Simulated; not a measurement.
An input:

```yaml
crystal:
  lattice:
    - [4.6287422425, 0.0, 0.0]
    - [-2.3143711212, 4.0086083695, 0.0]
    - [0.0, 0.0, 2.856757315]
  atoms:
    - { symbol: Ti, position: [0.0, 0.0, 0.0] }
    - { symbol: Ti, position: [0.3333333333, 0.6666666667, 0.5] }
    - { symbol: Ti, position: [0.6666666667, 0.3333333333, 0.5] }
hamiltonian:
  xc: rpbe
  pseudopotentials:
    kind: paw
    paw:
      Ti: "pseudopotentials/Ti.paw"
basis:
  ecutwfc: 420
  fft_grid_basis: typed
kpoints:
  mp_grid: { grid: [10, 10, 15], shift: [0, 0, 0] }
magnetization:
  spin_polarized: false
scf:
  occupations: { method: fermi_dirac, width: 0.1 }
output:
  write_density: true
  write_potential: true
  elf: true
  volumetric_format: npy
```

and its output:

```
Engine: dft, aarch64-unknown-linux-gnu
Pseudopotentials: kind: paw
Pseudopotential: Ti, paw, valence charge 12, recommended cutoff 420 eV (normal) 
Functional definition: RPBE
  parameter kappa = 0.804
  parameter beta = 0.06672455060314922
  exchange = rpbe_x(kappa = kappa, mu = beta*pi^2/3)
  correlation = pbe_c(beta = beta)
Crystal: 3 atoms, lattice volume = 53.007 Å³
Basis set: ecut = 420 eV, 1023 PW (Γ)
Bands: 22, of which v1, the nominal top of the filled ones, is band 18 counted from 1 (17 counted from 0)
Symmetry: 24 space group operations
Space group: P6/mmm (ITA 191), of the structure as read, at distance tolerance 3.8e-5 Å
k-points: 112 of 1500
Non-local potential: Ti, projectors of the file, l = 0: 3, l = 1: 2, l = 2: 3, l = 3: 1
PAW form: soft (Blöchl's): semilocal exchange-correlation on the pseudo side does not see the compensation charge
PAW frozen core: Ti, regenerated for the run's functional, and the local potential with it (the file was generated under x = pbe(κ = 0.804, μ = 0.2195149727645171), c = pbe(β = 0.06672455060314922))
PAW one-centre angular grid: Ti, 590 points (default); XC on 64 Gauss nodes
Initial density: superposition of atomic densities (neutral atoms: chi_scale 0, normalization atom), corrected by the library's trained network
Initial wavefunctions: pseudopotential atomic-orbital guess
Functional: x = rpbe, c = pbe(β = 0.06672455060314922)
SCF iter   1: F=—  HF=-7512.173325 eV  |F-HF|=—  |Δ(HF+E_count)|=         —  Δρ=9.79e-3  dr2=6.56e-2  ethr=1.77e-3  ⟨swp⟩=3.9  Hψ=8129  notcnv=0
SCF iter   2: F=—  HF=-7512.168309 eV  |F-HF|=—  |Δ(HF+E_count)|=   5.02e-3  Δρ=5.99e-3  dr2=2.88e-2  ethr=1.82e-4  ⟨swp⟩=1.0  Hψ=3360  notcnv=0
SCF iter   3: F=—  HF=-7512.166035 eV  |F-HF|=—  |Δ(HF+E_count)|=   2.27e-3  Δρ=6.70e-4  dr2=4.41e-4  ethr=7.99e-5  ⟨swp⟩=2.0  Hψ=2931  notcnv=0
SCF iter   4: F=—  HF=-7512.166034 eV  |F-HF|=—  |Δ(HF+E_count)|=   6.47e-7  Δρ=2.36e-4  dr2=6.38e-5  ethr=1.22e-6  ⟨swp⟩=2.0  Hψ=3111  notcnv=0
SCF iter   5: F=—  HF=-7512.166027 eV  |F-HF|=—  |Δ(HF+E_count)|=   6.94e-6  Δρ=8.12e-5  dr2=5.28e-6  ethr=1.77e-7  ⟨swp⟩=1.5  Hψ=2526  notcnv=0
SCF iter   6: F=—  HF=-7512.166027 eV  |F-HF|=—  |Δ(HF+E_count)|=   4.77e-7  Δρ=2.13e-5  dr2=4.14e-7  ethr=1.47e-8  ⟨swp⟩=1.6  Hψ=2543  notcnv=0
SCF iter   7: F=-7512.166027 eV  HF=-7512.166027 eV  |F-HF|=6.32e-9  |Δ(HF+E_count)|=   2.44e-8  Δρ=2.81e-6  dr2=7.47e-9  ethr=2.78e-10  ⟨swp⟩=2.4  Hψ=5319  notcnv=0
SCF 1 converged in 7 iterations: F = -7512.166027 eV  dr2 = 7.47e-9
SCF converged after 7 iterations
Free energy (F): -7512.166027 eV
Harris-Foulkes:  -7512.166027 eV  (|F-HF|=6.32e-9)
Internal energy: -7512.059099 eV  (E = F + TS)
E sigma→0 (E₀):  -7512.112563 eV
Entropy (-TS):   -0.106928 eV (-35.643 meV/atom)
Fermi energy:    13.093353 eV
--- Per-component energies (eV) ---
  E_band       = -482.163845
  E_kinetic    = 815.988956
  E_local      = -2473.410742  (includes V_loc(G=0)·N_el)
  E_nonlocal   = 21.270930
  E_hartree    = 1015.249884
  E_xc         = -292.616937
  E_vxc        = -365.224630  (∫ρ·V_xc dr)
  E_paw        = -3155.381294  (= ΣΔE_a)
  E_vpaw       = -511.289205  (= ΣTr[D̂ρ^β])
  E_aug_tail   = 0.000383  (compensation charges beyond the density's cutoff)
  E_ewald      = -3443.003469
  E_core_change = -0.156809  (= ΣΔE_core)
  E_smearing   = -0.106928  (= −TS)
  E_closure    = -0.000000  (closes the sum)
  Σ components = -7512.166027   (vs F -7512.166027, Δ=0.00e0)
--- Band table (eV; the first three rows and the last of 112) ---
  k-point 0: bands = ["-43.9188", "-43.6784", "-43.5338", "-20.1629", "-20.1629", "-20.0616", "-20.0616", "-19.8133", "-19.6387", "-19.5667", "-19.5296", "-19.5296", "7.0833", "11.2616", "12.4093", "12.4093", "12.4863", "12.4863", "13.0803", "13.7828", "14.3798", "14.3798"]
  k-point 1: bands = ["-43.9163", "-43.6767", "-43.5318", "-20.1592", "-20.1592", "-20.0592", "-20.0592", "-19.8299", "-19.6587", "-19.5835", "-19.5298", "-19.5298", "7.1816", "11.3368", "12.3489", "12.3489", "12.4423", "12.4423", "13.2081", "13.8653", "14.3433", "14.3433"]
  k-point 2: bands = ["-43.9091", "-43.6718", "-43.5261", "-20.1486", "-20.1486", "-20.0525", "-20.0525", "-19.8764", "-19.7152", "-19.6308", "-19.5304", "-19.5304", "7.4701", "11.5416", "12.1796", "12.1796", "12.3203", "12.3203", "13.5828", "14.1106", "14.2843", "14.2843"]
  k-point 111: bands = ["-43.8599", "-43.5737", "-43.5543", "-20.2853", "-20.1781", "-20.1465", "-19.9574", "-19.9384", "-19.9250", "-19.8099", "-19.7345", "-19.4741", "10.6021", "11.4812", "11.8154", "12.0331", "12.1127", "12.2268", "13.4869", "13.8021", "13.9457", "14.1377"]
```

Run time: the run behind this (3 atoms in its input) took 3.2 s on 2 threads of Arm Neoverse V2. The host was shared with other jobs. The program was a development build.
